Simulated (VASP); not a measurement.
# PaB (Fm-3m) in VASP: notebook, part 2 of 2

VASP 6.6.1. The steps go on from the part before.

### 4 Single point, PBEsol, collinear spin, typed start

This run uses another cell than the first one, of 17.35 Å³/atom, 0.878 times its volume.

The input, INCAR:

```
SYSTEM = PaB
PREC     = Accurate       ! precision mode
ENCUT    = 520            ! plane-wave cutoff, eV
EDIFF    = 1E-6           ! SCF threshold, eV
ISMEAR   = 0              ! smearing method
SIGMA    = 0.05           ! smearing width, eV
LREAL    = .False.        ! projectors in reciprocal space
LASPH    = .True.         ! aspherical terms in the spheres
NELM     = 150            ! most SCF steps
ALGO     = Normal         ! electronic algorithm
ISIF     = 2              ! what is computed and relaxed
LWAVE    = .False.        ! write WAVECAR
LCHARG   = .True.         ! write CHGCAR
ISPIN    = 2              ! spin polarisation
MAGMOM   = 0.05 0         ! initial moments
LORBIT   = 11             ! projections on sites
LMAXMIX  = 6              ! l up to which the mixer works
GGA      = PS             ! functional
LELF     = .True.         ! ELF
LVHAR    = .True.       
NBANDS   = 19             ! bands
```

The input, KPOINTS:

```
regular mesh
0
Gamma
  10 10 10
  0 0 0
```

The input, POSCAR:

```
PaB
1.0
    0.0000000000      2.5888838435      2.5888838435
    2.5888838435      0.0000000000      2.5888838435
    2.5888838435      2.5888838435      0.0000000000
Pa B
1 1
Direct
    0.5000000000      0.5000000000      0.5000000000
    0.0000000000      0.0000000000      0.0000000000
```

Potentials or basis: VASP PAW PBE potentials, release 64 (Pa, B).

The run is started by

```sh
$ cat potpaw_PBE.64/Pa/POTCAR potpaw_PBE.64/B/POTCAR > POTCAR
$ mpirun -np 1 vasp_std > vasp.out
```

OUTCAR:

```text
SYSTEM = PaB
   PREC = Accurate
   ENCUT = 520
   EDIFF = 1E-6
   ISMEAR = 0
   LREAL = .False.
   LASPH = .True.
   NELM = 150
   ISIF = 2
   ISPIN = 2
   LORBIT = 11
   GGA = PS

 ion  position               nearest neighbor table
   1  0.500  0.500  0.500-   2 2.59   2 2.59   2 2.59   2 2.59   2 2.59   2 2.59
   2  0.000  0.000  0.000-   1 2.59   1 2.59   1 2.59   1 2.59   1 2.59   1 2.59

  LATTYP: Found a face centered cubic cell.
 ALAT       =     5.1777676870

  Lattice vectors:

 A1 = (   0.0000000000,   2.5888838435,   2.5888838435)
 A2 = (   2.5888838435,   0.0000000000,   2.5888838435)
 A3 = (   2.5888838435,   2.5888838435,   0.0000000000)

Analysis of symmetry for initial positions (statically):
=====================================================================
 Subroutine PRICEL returns:
 Original cell was already a primitive cell.

 Routine SETGRP: Setting up the symmetry group for a
 face centered cubic supercell.

 Subroutine GETGRP returns: Found 48 space group operations
 (whereof 48 operations were pure point group operations)
 out of a pool of 48 trial point group operations.

The static configuration has the point symmetry O_h .

Analysis of symmetry for dynamics (positions and initial velocities):
=====================================================================
 Subroutine PRICEL returns:
 Original cell was already a primitive cell.

 Routine SETGRP: Setting up the symmetry group for a
 face centered cubic supercell.

 Subroutine GETGRP returns: Found 48 space group operations
 (whereof 48 operations were pure point group operations)
 out of a pool of 48 trial point group operations.

The dynamic configuration has the point symmetry O_h .

Analysis of structural, dynamic, and magnetic symmetry:
=====================================================================
 Subroutine PRICEL returns:
 Original cell was already a primitive cell.

 Routine SETGRP: Setting up the symmetry group for a
[... 152 lines left out ...]
  ---------------------------------------------------
  free energy    TOTEN  =       -17.21521594 eV

  energy without entropy =      -17.21225275  energy(sigma->0) =      -17.21373435

 E-fermi :   9.7155     XC(G=0): -11.8383

 val. band max:        9.7043536622   @ k =   0.4000   0.3000   0.0000
 cond. band min:       9.7183850831   @ k =   0.3000   0.1000   0.0000
 fundamental gap:      0.0140314209
 Fermi energy:         9.7155098728

 spin component 1

 k-point     1 :       0.0000    0.0000    0.0000
  band No.  band energies     occupation
      1     -31.9394      1.00000
      2      -7.5493      1.00000
      3      -7.5493      1.00000
      4      -7.5493      1.00000
      5       1.9266      1.00000
      6       9.1251      1.00000
[... 517 lines left out ...]
     18      17.6184      0.00000
     19      17.9724      0.00000

 [... further k-points ...]

 spin component 2

 k-point     1 :       0.0000    0.0000    0.0000
  band No.  band energies     occupation
      1     -31.9396      1.00000
      2      -7.5492      1.00000
      3      -7.5492      1.00000
      4      -7.5492      1.00000
      5       1.9265      1.00000
      6       9.1250      1.00000
[... 517 lines left out ...]
     18      17.6184      0.00000
     19      17.9725      0.00000

 [... further k-points ...]

------------------------ aborting loop because EDIFF is reached ----------------------------------------

  FORCE on cell =-STRESS in cart. coord.  units (eV):
  Direction    XX          YY          ZZ          XY          YZ          ZX
  --------------------------------------------------------------------------------------
  -------------------------------------------------------------------------------------
  Total        0.0783795      0.0783795      0.0783795      0.0000000      0.0000000      0.0000000
  in kB        3.6186383      3.6186383      3.6186383      0.0000000      0.0000000      0.0000000
  external PRESSURE =       3.6186383 kB  Pullay stress =       0.0000000 kB

 VOLUME and BASIS-vectors are now :
 -----------------------------------------------------------------------------
  energy-cutoff  :      520.00
  volume of cell :       34.70
      direct lattice vectors                 reciprocal lattice vectors
     0.000000000  2.588883844  2.588883844    -0.193133424  0.193133424  0.193133424
     2.588883844  0.000000000  2.588883844     0.193133424 -0.193133424  0.193133424
     2.588883844  2.588883844  0.000000000     0.193133424  0.193133424 -0.193133424

 POSITION                                       TOTAL-FORCE (eV/Angst)
 -----------------------------------------------------------------------------------
      2.58888      2.58888      2.58888        -0.000000      0.000000      0.000000
      0.00000      0.00000      0.00000         0.000000     -0.000000     -0.000000
 -----------------------------------------------------------------------------------
    total drift:                                0.000000      0.000000      0.000000

  FREE ENERGIE OF THE ION-ELECTRON SYSTEM (eV)
  ---------------------------------------------------
  free  energy   TOTEN  =       -17.2152159417 eV

  energy  without entropy=      -17.2122527513  energy(sigma->0) =      -17.21373435

 total charge

# of ion       s       p       d       f       tot
--------------------------------------------------
    1        2.210   5.963   1.560   1.056  10.790
    2        0.766   1.053   0.000   0.000   1.819
--------------------------------------------------
tot          2.976   7.016   1.560   1.056  12.609

 magnetization (x)

# of ion       s       p       d       f       tot
--------------------------------------------------
    1        0.000   0.000   0.000  -0.000  -0.000
    2       -0.000  -0.000   0.000   0.000  -0.000
--------------------------------------------------
tot          0.000  -0.000   0.000  -0.000  -0.000
```

It took 82 s on 1 thread of Intel Xeon Platinum 8259CL at 2.50GHz (Skylake/Cascade Lake), shared host; peak memory 0.22 GiB.

What came out:

| Property | Result |
| --- | --- |
| Free energy | -17.2152 eV |
| Pressure | 0.4 GPa |
| Band gap on the k mesh | none (metal or under the smearing width) |
| Net moment | 0.00 μB per cell |
| Valence electrons inside the program's atomic spheres | Pa 10.79; B 1.82 |

Caveat: the PAW data sets were made with another functional, which shifts forces and pressure a little; spin-orbit coupling is left out, which moves the levels of the heavy elements.

### 5 Summary

| cell | k mesh | gap on the mesh (eV) | pressure (GPa) | moment (μB) |
| --- | --- | --- | --- | --- |
| Fm-3m, 19.76 Å³/atom | 6 × 6 × 6 | none | -14.5 | 0.00 |
| Fm-3m, 17.24 Å³/atom | 10 × 10 × 10 | none | 1.3 | 0.00 |
| Fm-3m, 17.35 Å³/atom | 10 × 10 × 10 | none | 0.4 | 0.00 |

Alike in all rows: task single point; level PBEsol; potentials or basis VASP PAW PBE potentials, release 64 (Pa, B); spin collinear, typed start; cutoff (eV) 520; smearing gaussian 0.05 eV.

Every run on the cell as given and a fine mesh finds a metal.

Caveats: the PAW data sets were made with another functional, which shifts forces and pressure a little; spin-orbit coupling is left out, which moves the levels of the heavy elements.

Absolute energies hang on the potentials; compare differences alone.
